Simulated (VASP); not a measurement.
YN in VASP 6.6.1, single-point calculation

INCAR

```
ISMEAR = 0
LCHARG = .FALSE.
PREC = Accurate
SIGMA = 0.01
LASPH = .TRUE.
EDIFF = 1E-7
IBRION = -1
LREAL = .FALSE.
NBANDS = 15
NSW = 0
ENCUT = 600
LWAVE = .FALSE.
NELM = 120
GGA = CA
ISIF = 2
```

KPOINTS

```
KPOINTS created by Atomic Simulation Environment
0
Gamma
10 10 10
0 0 0
```

POSCAR

```
Y  N
 1.0000000000000000
     0.0000000000000000    2.4480481424659373    2.4480481424659373
     2.4480481424659373    0.0000000000000000    2.4480481424659373
     2.4480481424659373    2.4480481424659373   -0.0000000000000000
 Y   N
   1   1
Cartesian
 -0.0000000000000000 -0.0000000000000000 -0.0000000000000000
  2.4480481424659368  2.4480481424659368  2.4480481424659368
```

The recommended LDA PAW datasets give the neutral cell 16 valence electrons.

Command

```
mpirun -np 1 vasp_std
```

Task: Predict the outcome of this run.

Result: It converged. Results: gap between bands v and c on the k mesh 0.10 eV; least direct gap on the k mesh 0.48 eV; pressure -7.6 GPa. Band v is the last that the valence electrons fill when counted band by band, and c is the next.

OSZICAR

```
N       E                     dE             d eps       ncg     rms          rms(c)
DAV:   1     0.568639857034E+02    0.56864E+02   -0.91122E+03  1410   0.120E+03
DAV:   2    -0.202571610776E+02   -0.77121E+02   -0.69582E+02  1896   0.239E+02
DAV:   3    -0.234615956104E+02   -0.32044E+01   -0.31832E+01  1815   0.396E+01
DAV:   4    -0.235144852848E+02   -0.52890E-01   -0.52874E-01  1699   0.513E+00
DAV:   5    -0.235151233028E+02   -0.63802E-03   -0.63801E-03  1739   0.501E-01    0.314E+01
DAV:   6    -0.202377903839E+02    0.32773E+01   -0.89677E+00  1466   0.242E+01    0.345E+01
DAV:   7    -0.199147106126E+02    0.32308E+00   -0.54024E-01  1747   0.594E+00    0.240E+01
DAV:   8    -0.198859634547E+02    0.28747E-01   -0.28629E-01  2043   0.443E+00    0.810E+00
DAV:   9    -0.198555703666E+02    0.30393E-01   -0.34222E-02  1829   0.199E+00    0.132E+00
DAV:  10    -0.198554656685E+02    0.10470E-03   -0.54804E-03  1529   0.644E-01    0.448E-01
DAV:  11    -0.198553961814E+02    0.69487E-04   -0.51335E-04  1767   0.160E-01    0.313E-01
DAV:  12    -0.198553740946E+02    0.22087E-04   -0.39770E-05  1704   0.505E-02    0.419E-02
DAV:  13    -0.198553744529E+02   -0.35825E-06   -0.77821E-07  1565   0.817E-03    0.968E-03
DAV:  14    -0.198553743026E+02    0.15025E-06   -0.16050E-07  1578   0.348E-03    0.970E-04
DAV:  15    -0.198553743010E+02    0.16460E-08   -0.12282E-08   782   0.870E-04
   1 F= -.19855374E+02 E0= -.19855374E+02  d E =-.924539E-14
```

On sound settings LDA gives a gap of 0.10 eV on its mesh and a pressure of -7.6 GPa for the intended cell.

The VASP run behind this (2 atoms in its input) took 20 s of wall time on one MPI rank of Intel Xeon Platinum 8488C. The host was shared with other jobs.
